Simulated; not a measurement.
**Si2Mo under strain: Field gradients at the nuclei**

The cell is a structure deposited in the COD, relaxed with PBE at fixed cell and then changed (z stretched by 3 %, ions relaxed).

```
CELL_PARAMETERS angstrom
-1.60000 1.60000 4.04842
1.60000 -1.60000 4.04842
1.60000 1.60000 -4.04842
ATOMIC_POSITIONS crystal
Si 0.33583 0.33583 0.00000
Si 0.66417 0.66417 0.00000
Mo 0.00000 0.00000 0.00000
```

Atom numbers follow the list; atoms alike are taken as one site, whose name carries the number of the first.

Method: Kohn–Sham DFT, PBE, plane waves and PAW, scalar-relativistic, 420 eV cutoff, Γ-centred 20×20×20 k-points, Fermi–Dirac smearing 0.05 eV.

V_zz is the principal component of the electric field gradient with the largest magnitude, η = (V_xx − V_yy)/V_zz and C_Q = eQV_zz/h. Directions are in the Cartesian axes of the cell vectors above, for the atom listed; none is given where the gradient is under 0.02 or η is above 0.95.

```csv
site,first atom,first shell,V_zz (10²¹ V/m²),η,"direction of V_zz (x, y, z)"
Si,1,"5 Mo at 2.62–2.72 Å, 9 Si at 2.66–3.20 Å",-0.48,0.00,0.00 0.00 1.00
Mo,3,"10 Si at 2.62–2.72 Å, 4 Mo at 3.20 Å",-2.21,0.00,0.00 0.00 1.00
```

An axis of threefold or higher order runs through Si and Mo, so V_zz lies along it and η is zero.

With no gap above 0.1 eV, as in a metal, the gradients can converge slowly in k. Without spin–orbit coupling (the program notes it for Mo) the gradients can shift by some per cent, and by up to a factor of two, as the program warns.

The relaxation (3 steps) took 50 s of wall time (50 s of CPU time) and 0.69 GiB at its peak, on 1 thread of Arm Neoverse V1 (aarch64; 8 cores open to the job, memory cap 3.0 GiB, no GPU), a shared host with a load of 0.5 a core.
